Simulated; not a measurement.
input.yaml

```yaml
crystal:
  lattice:
    - [14.0, 0.0, 0.0]
    - [0.0, 14.4, 0.0]
    - [0.0, 0.0, 14.8]
  atoms:
    - { symbol: Ni, position: [0.5, 0.5, 0.5], spin: 2.0 }
  symmetry: { detect: false, time_reversal: true }
hamiltonian:
  xc: revpbe
  pseudopotentials:
    kind: paw
    paw:
      Ni: "pseudopotentials/Ni.paw"
basis:
  ecutwfc: 420
  fft_grid_basis: typed
kpoints:
  mp_grid: { grid: [1, 1, 1], shift: [0, 0, 0] }
magnetization:
  spin_polarized: true
scf:
  occupations: { method: fermi_dirac, width: 0.01 }
```

and its output:

```
Engine: dft, x86_64-unknown-linux-gnu
Pseudopotentials: kind: paw
Pseudopotential: Ni, paw, valence charge 18, recommended cutoff 420 eV (normal) 
Functional definition: revPBE
  parameter kappa = 1.245
  parameter beta = 0.06672455060314922
  exchange = pbe_x(kappa = kappa, mu = beta*pi^2/3)
  correlation = pbe_c(beta = beta)
Crystal: 1 atoms, lattice volume = 2983.680 Å³
Basis set: ecut = 420 eV, 58327 PW (Γ)
Bands: 14, of which v1, the nominal top of the filled ones, is band 9 counted from 1 (8 counted from 0)
Symmetry: 1 space group operations
k-points: 1
Non-local potential: Ni, projectors of the file, l = 0: 3, l = 1: 2, l = 2: 3, l = 3: 1
PAW form: soft (Blöchl's): semilocal exchange-correlation on the pseudo side does not see the compensation charge
PAW frozen core: Ni, regenerated for the run's functional, and the local potential with it (the file was generated under x = pbe(κ = 0.804, μ = 0.2195149727645171), c = pbe(β = 0.06672455060314922))
PAW one-centre angular grid: Ni, 590 points (default); XC on 64 Gauss nodes
Initial density: superposition of atomic densities (neutral atoms: chi_scale 0, normalization atom)
Starting moments: Σ|m| = 2 μB on 1 of 1 site
Initial wavefunctions: pseudopotential atomic-orbital guess
Functional: x = revpbe(κ = 1.245, μ = 0.2195149727645171), c = pbe(β = 0.06672455060314922)
SCF iter   1: F=—  HF=-5837.628776 eV  |F-HF|=—  |Δ(HF+E_count)|=         —  Δρ=1.37e-2 (↑1.21e-3 ↓1.37e-2)  dr2=4.69e0  dr2_m=1.06e0  M=2.000 μB ∫|m|=2.004 μB  β_m=0.30  ethr=3.10e-3  ⟨swp⟩=8.0  Hψ=216  notcnv=0
Mixer restart at iter 1: flushing history
spin=Collinear: Resta preconditioning applied to the charge; magnetization (m = ρ↑ − ρ↓) channel mixes plain (no charge-response kernel on spin).
SCF iter   2: F=—  HF=-5838.911440 eV  |F-HF|=—  |Δ(HF+E_count)|=    1.28e0  Δρ=5.07e-3 (↑5.07e-3 ↓4.22e-3)  dr2=1.46e0  dr2_m=5.07e-3  M=2.000 μB ∫|m|=2.008 μB  β_m=0.26  ethr=3.10e-3  ⟨swp⟩=4.5  Hψ=101  notcnv=0
SCF iter   3: F=—  HF=-5838.221978 eV  |F-HF|=—  |Δ(HF+E_count)|=   6.89e-1  Δρ=4.80e-3 (↑1.37e-3 ↓4.80e-3)  dr2=3.16e-1  dr2_m=2.58e-1  M=2.000 μB ∫|m|=2.005 μB  β_m=0.19  ethr=3.10e-3  ⟨swp⟩=4.0  Hψ=68  notcnv=0
SCF iter   4: F=—  HF=-5838.496382 eV  |F-HF|=—  |Δ(HF+E_count)|=   2.74e-1  Δρ=2.06e-3 (↑2.06e-3 ↓2.02e-3)  dr2=6.43e-3  dr2_m=1.12e-1  M=2.000 μB ∫|m|=2.005 μB  β_m=0.46  ethr=1.75e-3  ⟨swp⟩=3.0  Hψ=68  notcnv=0
SCF iter   5: F=—  HF=-5839.162808 eV  |F-HF|=—  |Δ(HF+E_count)|=         —  Δρ=4.78e-3 (↑1.59e-3 ↓4.78e-3)  dr2=1.62e-1  dr2_m=1.64e-1  M=2.000 μB ∫|m|=2.044 μB  β_m=1.00  ethr=3.57e-5  ⟨swp⟩=6.0  Hψ=108  notcnv=0  κ⁻¹=4.9e-5(r=3)
SCF iter   6: F=—  HF=-5838.971288 eV  |F-HF|=—  |Δ(HF+E_count)|=   1.92e-1  Δρ=4.34e-3 (↑1.90e-3 ↓4.34e-3)  dr2=8.43e-1  dr2_m=4.38e-2  M=2.000 μB ∫|m|=2.046 μB  β_m=0.60  ethr=2.78e-4  ⟨swp⟩=4.0  Hψ=79  notcnv=0
...
SCF iter  38: F=-5839.010845 eV  HF=-5839.007762 eV  |F-HF|=3.08e-3  |Δ(HF+E_count)|=   7.83e-3  Δρ=6.12e-4 (↑4.54e-5 ↓6.12e-4)  dr2=2.03e-3  dr2_m=2.86e-3  M=2.000 μB ∫|m|=2.064 μB  β_m=0.55  ethr=1.31e-6  ⟨swp⟩=4.0  Hψ=83  notcnv=0
SCF iter  39: F=-5838.997437 eV  HF=-5838.996338 eV  |F-HF|=1.10e-3  |Δ(HF+E_count)|=   1.14e-2  Δρ=3.62e-4 (↑1.98e-5 ↓3.62e-4)  dr2=1.23e-3  dr2_m=9.32e-4  M=2.000 μB ∫|m|=2.057 μB  ethr=1.31e-6  ⟨swp⟩=1.0  Hψ=131  notcnv=0
Mixer restart at iter 39: flushing history
iteration 39: the SCF's residuals had fallen too slowly under its mixing. It goes on by minimising its free energy, and can end on another state than longer mixing would; under `scf.algorithm: density_mixing` no SCF does so, but by `scf.convergence.dm_fallback`
SCF iter  40: F=—  HF=-5839.018925 eV  |F-HF|=—  |Δ(HF+E_count)|=   2.26e-2  Δρ=2.72e-4 (↑2.72e-4 ↓1.77e-4)  dr2=1.65e-3  dr2_m=2.31e-4  M=2.000 μB ∫|m|=2.064 μB  ethr=1.31e-6  ⟨swp⟩=4.5  Hψ=327  notcnv=0
SCF iter  41: F=—  HF=-5839.023533 eV  |F-HF|=—  |Δ(HF+E_count)|=   4.61e-3  Δρ=1.90e-4 (↑5.74e-5 ↓1.90e-4)  dr2=5.13e-4  dr2_m=3.04e-4  M=2.000 μB ∫|m|=2.065 μB  ethr=1.31e-6  ⟨swp⟩=4.0  Hψ=200  notcnv=0
SCF iter  42: F=—  HF=-5839.023749 eV  |F-HF|=—  |Δ(HF+E_count)|=   2.16e-4  Δρ=1.47e-4 (↑2.41e-5 ↓1.47e-4)  dr2=2.31e-4  dr2_m=1.37e-4  M=2.000 μB ∫|m|=2.065 μB  ethr=1.31e-6  ⟨swp⟩=4.5  Hψ=143  notcnv=0
SCF iter  43: F=—  HF=-5839.023765 eV  |F-HF|=—  |Δ(HF+E_count)|=   1.56e-5  Δρ=3.43e-6 (↑2.62e-6 ↓3.43e-6)  dr2=1.02e-6  dr2_m=6.01e-8  M=2.000 μB ∫|m|=2.065 μB  ethr=1.28e-6  ⟨swp⟩=4.5  Hψ=148  notcnv=0
SCF iter  44: F=-5839.023765 eV  HF=-5839.023765 eV  |F-HF|=2.06e-8  |Δ(HF+E_count)|=   2.31e-7  Δρ=6.96e-7 (↑6.96e-7 ↓5.43e-7)  dr2=1.76e-8  dr2_m=1.26e-9  M=2.000 μB ∫|m|=2.065 μB  ethr=5.56e-10  ⟨swp⟩=1.5  Hψ=89  notcnv=0
SCF iter  45: F=-5839.023765 eV  HF=-5839.023765 eV  |F-HF|=2.04e-8  |Δ(HF+E_count)|=  2.82e-11  Δρ=6.96e-7 (↑6.96e-7 ↓5.41e-7)  dr2=1.75e-8  dr2_m=1.28e-9  M=2.000 μB ∫|m|=2.065 μB  ethr=9.76e-11  ⟨swp⟩=1.0  Hψ=96  notcnv=0
SCF 1 converged in 45 iterations: F = -5839.023765 eV  dr2 = 1.75e-8
iteration 45: the least curvature of the free energy that was read at this close is 0.001 (0.046 in the run's own bands): near zero (its residual is 0.002), and the free energy falls along no way that was tried (none was if the reading's last walks met no value under 0.05)
at 12 of the mixer's solves, the last at iteration 37, it left a direction of its history that read negative out of its fit and stepped the other way along it
SCF converged after 45 iterations
Stability not told: the SCF's own minimisation came to no verdict on its close, and a probe of this close did not settle it; the lowest value that the minimisation read is 2.4e-2 (residual 1.3e-3): no lower mode is shown, and none is ruled out
Magnetization: 2.0000 μB (10.0000 up, 8.0000 down)
Absolute magnetization: 2.0658 μB (∫|ρ↑−ρ↓|, with the PAW one-centre terms)
Spin contamination: 0.0021 ħ² per cell (⟨S²⟩ above its minimum at these occupations)
Per-site moments (μB) at R_I (Å): [(1.9999882344092528, 5.775)]
Free energy (F): -5839.023765 eV
Harris-Foulkes:  -5839.023765 eV  (|F-HF|=2.04e-8)
Internal energy: -5839.023669 eV  (E = F + TS)
E sigma→0 (E₀):  -5839.023717 eV
Entropy (-TS):   -0.000096 eV (-0.096 meV/atom)
Fermi energy:    -4.182508 eV
--- Per-component energies (eV) ---
  E_band       = -672.365131
  E_kinetic    = 278.245740
  E_local      = -8213.868261  (includes V_loc(G=0)·N_el)
  E_nonlocal   = 650.342979
  E_hartree    = 3629.551467
  E_xc         = -78.854191
  E_vxc        = -100.610301  (∫ρ·V_xc dr)
  E_paw        = -1645.021939  (= ΣΔE_a)
  E_vpaw       = -545.568129  (= ΣTr[D̂ρ^β])
  E_aug_tail   = 0.000537  (compensation charges beyond the density's cutoff)
  E_ewald      = -459.388518
  E_core_change = -0.031482  (= ΣΔE_core)
  E_smearing   = -0.000096  (= −TS)
  E_closure    = 0.000000  (closes the sum)
  Σ components = -5839.023765   (vs F -5839.023765, Δ=0.00e0)
--- Band table (eV) ---
  k-point 0 ↑: bands = ["-107.7109", "-68.9485", "-67.8970", "-67.3814", "-7.2579", "-6.0702", "-5.7696", "-5.7674", "-5.4316", "-4.9057", "-1.0630", "-1.0445", "-0.7518", "-0.1765"]
  k-point 0 ↓: bands = ["-106.2478", "-66.9440", "-66.6503", "-66.2886", "-5.2941", "-5.0165", "-4.5265", "-4.2572", "-4.1078", "-3.9534", "-0.5299", "-0.4087", "-0.3417", "-0.0643"]
```

Command:

```sh
dft run input.yaml --threads 4 --pin off --max-ram 8192MiB --backend cpu --events-out ev --progress --plain --runs-dir out
```

On 4 threads of Intel(R) Xeon(R) 6975P-C (Granite Rapids) (shared host) this took about 46 s of wall time and 170 s of CPU time, with 1.6 GiB at the peak.
